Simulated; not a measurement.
BaS built on the CsCl prototype, relaxed with r2SCAN. It is cubic, Pm-3m (No. 221); a = 3.834 Å in the conventional setting, 28.17 Å³ an atom. Around Ba lie 8 S at 3.32 Å; around S lie 8 Ba at 3.32 Å.

```cif
data_structure
_symmetry_space_group_name_H-M 'Pm-3m'
_symmetry_Int_Tables_number 221
_cell_length_a 3.8338
_cell_length_b 3.8338
_cell_length_c 3.8338
_cell_angle_alpha 90.000
_cell_angle_beta 90.000
_cell_angle_gamma 90.000
_cell_volume 56.35
loop_
_atom_site_label
_atom_site_type_symbol
_atom_site_symmetry_multiplicity
_atom_site_Wyckoff_symbol
_atom_site_fract_x
_atom_site_fract_y
_atom_site_fract_z
_atom_site_occupancy
Ba1 Ba 1 a 0.00000 0.00000 0.00000 1
S1 S 1 b 0.50000 0.50000 0.50000 1
```

3 runs of a PAW code on this cell differ in the functional (and in the settings that go with it). Levels are in eV from each run's valence top; v1 is the last filled band, c1 the first empty one.

Run A, mean stress -0.4 GPa (compression positive):
```tsv
point	v5	v3	v1	c1	c2	c3
Γ	-12.61	-0.10	-0.10	3.15	3.15	5.66
X	-12.47	-3.13	-0.72	4.33	7.52	8.14
M	-12.37	-1.49	0.00	3.96	5.13	6.18
R	-13.27	-3.00	-3.00	9.48	9.48	9.48
```

Run B, mean stress -0.3 GPa (compression positive):
```tsv
point	v5	v3	v1	c1	c2	c3
Γ	-12.87	-0.10	-0.10	3.38	3.38	6.17
X	-12.73	-3.12	-0.72	4.57	7.86	8.46
M	-12.63	-1.50	0.00	4.24	5.47	6.48
R	-13.53	-3.01	-3.01	9.88	9.88	9.88
```

Run C, mean stress 0.0 GPa (compression positive):
```tsv
point	v5	v3	v1	c1	c2	c3
Γ	-12.20	-0.07	-0.07	1.93	1.93	4.81
X	-12.08	-2.80	-0.65	2.98	6.13	6.71
M	-11.98	-1.33	0.00	2.78	3.99	4.90
R	-12.83	-2.72	-2.72	8.04	8.04	8.04
```

Question: Match the runs to r2SCAN, PBE0, r2SCAN0.

Answer: A is PBE0, B is r2SCAN0, C is r2SCAN. In order of the gap: r2SCAN 1.93, PBE0 3.15, r2SCAN0 3.38 eV.

No spin polarisation. The prototype was imposed, so other structures may be more stable.

Spin-orbit coupling is left out.

The stress of a hybrid is loosely converged in these runs.

The meshes of the hybrids are coarse, so their gaps aren't converged to the digits shown.

Wall times with 2 atoms in the input: PBE band structure, 2.2 s; r2SCAN single point, 3.7 s; PBE relaxation, 5.1 s; r2SCAN relaxation, 6.8 s; PBE0 single point, 36 s; r2SCAN0 single point, 49 s. They ran on 2 threads of Arm Neoverse N1. Launch command: `dft run input.yaml --threads 2 --pin off --max-ram 2211MiB --backend cpu --events-out ev --progress --plain --runs-dir out`. The times give a sense of scale, and aren't a controlled comparison. The hosts were shared, and the program was a development build.
